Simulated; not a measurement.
## Energy, volume and coordination in ZnSi2N2

All numbers below come from DFT PBE, scalar-relativistic, plane waves, PAW. Settings: cutoff 420 eV, Γ-centred meshes spaced at most about 0.3 Å⁻¹, and about 0.25 Å⁻¹ or finer for metals (2π included), Gaussian smearing. No spin polarisation.

These are static total energies at zero pressure. Rows are sorted by volume; energies count from the lowest form computed. Coordination counts N atoms around Si and Zn (those within 1.25 times the shortest such distance or 1.15 times the sum of covalent radii; a plus sign parts nearer from farther groups; the shortest distance is added where it is long for a bond). The table shows 6 of 7 forms computed.

```csv
row,form,source,atoms,coordination,V (Å³/atom),gap on mesh (eV),ΔE (meV/atom)
1,I4/mmm,invented,5,"Zn 8 from 2.8 Å, Si 4",11.0,0,485
2,I4/mmm,invented,5,"Zn 2 from 2.9 Å, Si 5",11.2,0,484
3,P4_2/mmc,invented,10,"Zn 8 from 3.2 Å, Si 2+2",11.5,0,529
4,P-3m1,invented,5,"Zn 6, Si 1",13.4,0,?
5,I4/mmm,invented,5,"Zn 2 from 2.6 Å, Si 4",13.8,0,753
6,P-3m1,invented,5,"Zn 6 from 3.4 Å, Si 3",13.9,0,0
```

The cell of row 4:

```
CELL_PARAMETERS angstrom
3.36192 0.00000 0.00000
-1.68096 2.91150 0.00000
0.00000 0.00000 6.85706
ATOMIC_POSITIONS crystal
Zn 0.00000 0.00000 0.00000
Si 0.33333 0.66667 0.60325
Si 0.66667 0.33333 0.39675
N 0.33333 0.66667 0.84310
N 0.66667 0.33333 0.15690
```

Question: Estimate the missing energy, and say where the row ranks.

Answer: 0.66 eV/atom, which puts it above row 3 and below row 5. The shortest distance is 1.64 Å (Si–N) in row 4 and 1.76 Å (Si–N) in the lowest form (row 6). Row 4 holds Si–Si nets (shortest 2.40 Å); in the lowest form (row 6) the shortest Si–Si distance is 2.86 Å.

An observed structure of this formula, if there is one, may be missing.

Weakly bound directions are ill-defined at this level, which has no dispersion term (P-3m1 at 13.9 Å³/atom), and this can change margins and order among such cells. Cells relaxed within their symmetry can be saddle points. Some candidate types were left out of the draw beforehand, so a known form may be missing.
